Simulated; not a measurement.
## Relaxing RbNb3

All numbers below come from an electronic-structure code, DFT PBE, scalar-relativistic, plane waves, PAW. Cutoff 420 eV, Γ-centred k mesh, Gaussian smearing, no spin polarisation in the final step.

RbNb3 was placed on the Na3As structure type (P6_3/mmc, No. 194), with Rb in place of As, Nb in place of Na, at a guessed volume.

```
CELL_PARAMETERS angstrom
5.13716 0.00000 0.00000
-2.56858 4.44892 0.00000
0.00000 0.00000 8.97475
ATOMIC_POSITIONS crystal
Rb 0.33333 0.66667 0.25000
Rb 0.66667 0.33333 0.75000
Nb 0.00000 0.00000 0.25000
Nb 0.00000 0.00000 0.75000
Nb 0.33333 0.66667 0.58330
Nb 0.66667 0.33333 0.08330
Nb 0.33333 0.66667 0.91670
Nb 0.66667 0.33333 0.41670
```

Steps on the 6×6×2 mesh (8 atoms). 7 of 7 steps are shown, and the free energy counts from the last. Trial steps that were taken back and renewals of the plane-wave basis can be among the rows.

| step | ΔF (meV/atom) | V (Å³/atom) | P (GPa) | largest force component (eV/Å) |
| --- | --- | --- | --- | --- |
| 1 | 161.5 | 25.64 | -9.58 | 0.876 |
| 2 | 21.0 | 22.96 | -2.72 | 0.111 |
| 3 | 7.8 | 21.84 | 1.71 | 0.498 |
| 4 | 2.0 | 22.10 | -0.19 | 0.202 |
| 5 | 0.1 | 21.98 | -0.54 | 0.021 |
| 6 | -0.3 | 21.83 | -0.24 | 0.021 |
| 7 | 0.0 | 21.83 | -0.24 | 0.020 |

A final relaxation ran on a 12×12×6 mesh. The relaxed crystal, P6_3/mmc (No. 194):

Space group P6_3/mmc (No. 194). a = 4.981 Å, b = 4.981 Å, c = 8.114 Å, α = 90.00°, β = 90.00°, γ = 120.00°
```tsv
atom	site	symmetry	x	y	z
Rb	2c	-6m2	0.3333	0.6667	0.2500
Nb	2b	-6m2	0.0000	0.0000	0.2500
Nb	4f	3m.	0.3333	0.6667	0.5861
```

For RbNb3, the volume per atom is 21.79 Å³, the density is 6.94 g/cm³ and the energy over the elements is 1.97 eV/atom. The gap on the 12×12×6 mesh is 0 eV (a metal).

The zero of energy is the elements' standard structures at the same level; no fitted shifts are applied.

The final run used a 12×12×6 mesh on its 8-atom cell and 0.10 eV smearing. For metals, differences of a few meV/atom aren't resolved.

Symmetry constrained the relaxation, so the result can be a saddle point.

Cost: 3 runs of about 7 core-minutes in all, on AMD EPYC 7R43 (Zen 3) (shared hosts).